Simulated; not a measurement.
Notes on Ba₂TaCrO₆

```
Cr Ta Ba O
1.0
     0.00000    3.99332    3.99332
     3.99332    0.00000    3.99332
     3.99332    3.99332    0.00000
Cr Ta Ba O
1 1 2 6
Direct
  0.00000 0.00000 0.00000
  0.50000 0.50000 0.50000
  0.25000 0.25000 0.25000
  0.75000 0.75000 0.75000
  0.74917 0.25083 0.25083
  0.25083 0.74917 0.74917
  0.25083 0.74917 0.25083
  0.74917 0.25083 0.74917
  0.25083 0.25083 0.74917
  0.74917 0.74917 0.25083
```

The numbers come from plane-wave PAW DFT: PBE, with U_eff = 4.3 eV on Cr d (all-electron-ortho-atomic projectors), collinear spin, 420 eV, 5×5×5 Γ-centred k points, fermi-dirac occupations (width 0.1 eV). Nothing was relaxed.

Magnetic state (reached from a saved solution, and it need not be the lowest): Cr1 up.

Task: Which orbitals make up the band edges?

Result: Within 0.7 eV of the edges, the states project mainly on O p (82 %) and Cr d (14 %) below the gap and on Cr d (54 %), Ta d (20 %) and O p (15 %) above it.

Task: Is the cell too large or too small?

Result: The pressure is 9.1 GPa (compression positive), so with the atoms held at these fractions the cell would first expand.

Task: Is there a gap, and of what kind?

Result: The gap is 3.00 eV, indirect or between spins (the least direct gap found is 3.02 eV).

Task: Give the Bader charges.

Result: Bader charges in e: Ba +1.53, Ta +2.83, Cr +1.87, O -1.29. In the mean Ta gives up most and O takes most.

Task: Describe some of the short contacts.

Result: Ta–O at 1.99 Å: least valence density 0.84 e/Å³ and ELF 0.23 there. Cr–O at 2.00 Å: least valence density 0.56 e/Å³ and ELF 0.11 there. Ba–O at 2.82 Å: least valence density 0.18 e/Å³ and ELF 0.09 there, a closed-shell (ionic or weak) contact. Both are smooth PAW fields, read partly inside the augmentation spheres.

Task: Give the spin moments.

Result: Cr1 +2.81 μB of spin moment in Bader basins; net size 3.00 μB a cell.

Task: Which atom feels the largest force, and which way?

Result: The largest is on O9 (and as large on other atoms): 0.10 eV/Å, components (0.00, 0.00, 0.10). It makes 0° with the line to a nearest neighbour, Ta2 at 1.99 Å, pointing towards it.

Origin: a known structure type with other elements, at an estimated volume, so it need not be a known compound.

It took 50 s on 2 threads of Arm Neoverse V2 (shared host), peak memory 0.94 GiB, starting from a saved density. The time holds forces, stress, Bader, DOS, bands, ELF.
